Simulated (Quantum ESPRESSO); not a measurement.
Something may be wrong with this Quantum ESPRESSO 7.5 calculation of Ge4I.

File pw.in:

```
&CONTROL
  calculation = 'scf'
  prefix = 'pwscf'
  outdir = './tmp'
  pseudo_dir = './pseudo'
  tprnfor = .true.
  tstress = .true.
  disk_io = 'low'
/
&SYSTEM
  ibrav = 0
  nat = 5
  ntyp = 2
  ecutwfc = 45
  ecutrho = 360
  nbnd = 42
  input_dft = 'pz'
  occupations = 'fixed'
/
&ELECTRONS
  conv_thr = 1d-09
  electron_maxstep = 100
  mixing_beta = 0.5
/
ATOMIC_SPECIES
Ge    72.6300 ge_pbe_v1.4.uspp.F.UPF
I    126.9045 i_pbe_v1.uspp.F.UPF
CELL_PARAMETERS angstrom
   2.7916241300   -1.7044635600    0.0000000000
   2.7916241300    1.7044635600    0.0000000000
  -0.4399820000    0.0000000000   13.3041643900
ATOMIC_POSITIONS crystal
Ge     0.5664407000    0.5664407000    0.7907624200
Ge     0.2110909700    0.2110909700    0.5967549100
Ge     0.7889090300    0.7889090300    0.4032450900
Ge     0.4335593000    0.4335593000    0.2092375800
I      0.0000000000    0.0000000000    0.0000000000
K_POINTS automatic
9 9 2 0 0 0
```

Potentials or basis: GBRV 1.5 PBE.

Run with:

```bash
$ OMP_NUM_THREADS=1 pw.x -in pw.in > pw.out
```

pw.out:

```text
This program is part of the open-source Quantum ESPRESSO suite
     for quantum simulation of materials; please cite
         "P. Giannozzi et al., J. Phys.:Condens. Matter 21 395502 (2009);
         "P. Giannozzi et al., J. Phys.:Condens. Matter 29 465901 (2017);
         "P. Giannozzi et al., J. Chem. Phys. 152 154105 (2020);
     in publications or presentations arising from this work. More details at

     IMPORTANT: XC functional enforced from input :
     Exchange-correlation= PZ
                           (   1   1   0   0   0   0   0)
[... 155 lines left out ...]
     Diagonalizing with lowered threshold

     Davidson diagonalization with overlap
     ethr =  7.88E-05,  avg # of iterations =  5.4

     WARNING: integrated charge=    62.50000000, expected=    63.00000000

 %%%%%%%%%%%%%%%%%%%%%%%%%%%%%%%%%%%%%%%%%%%%%%%%%%%%%%%%%%%%%%%%%%%%%%%%%%%%%%
     Error in routine electrons (1):
     charge is wrong: smearing is needed
 %%%%%%%%%%%%%%%%%%%%%%%%%%%%%%%%%%%%%%%%%%%%%%%%%%%%%%%%%%%%%%%%%%%%%%%%%%%%%%

     stopping ...
```

Q: Diagnose the run.

A: The run ended with an error. The input holds a flaw that was put in on purpose: fixed occupations where they may not fit (smearing = fixed; width = left out).

The Quantum ESPRESSO run behind this (5 atoms in its input, one SCF iteration) lasted 22 s of wall time on one thread of Intel Xeon 6975P-C (Granite Rapids). The host was shared with other jobs, which can slow a run.
